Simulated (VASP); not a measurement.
Input of a VASP 6.6.1 run:

Contents of INCAR:

```
PREC = Accurate
ENCUT = 520
EDIFF = 1E-7
ISMEAR = 0
SIGMA = 0.05
LREAL = False
LASPH = True
NELM = 120
ALGO = Normal
ISIF = 2
LWAVE = False
LCHARG = False
ISPIN = 2
MAGMOM = 0 0
LORBIT = 11
LMAXMIX = 6
LDAU = True
LDAUTYPE = 2
LDAUL = 3 -1
LDAUU = 2 0
LDAUJ = 0 0
LDAUPRINT = 1
GGA = CA
```

KPOINTS

```
regular mesh
0
Gamma
  7 7 7
```

POSCAR

```
CeO
1.0
    2.8880971600      0.0000000000      0.0000000000
    0.0000000000      2.8880971600      0.0000000000
    0.0000000000      0.0000000000      2.8880971600
Ce O
1 1
Direct
    0.0000000000      0.0000000000      0.0000000000
    0.5000000000      0.5000000000      0.5000000000
```

Potentials or basis: VASP PAW LDA potentials, release 64 (Ce, O).

Run with:

```sh
$ cat potpaw_LDA.64/Ce/POTCAR potpaw_LDA.64/O/POTCAR > POTCAR
$ mpirun -np 1 vasp_std > vasp.out
```

(1) Predict the net moment.

(2) What does it give for the pressure?

## Answers

(1) 0.00 μB per cell.

(2) 30.4 GPa.

Caveat: the magnetic or orbital state may not be the lowest; the pressure on the cell as given is tens of GPa.

The LDA+U single point behind this (2 atoms in its input) took 14 s of wall time on one MPI rank of AMD EPYC 9R45 (Zen 5). The host was shared, so the time is rough.
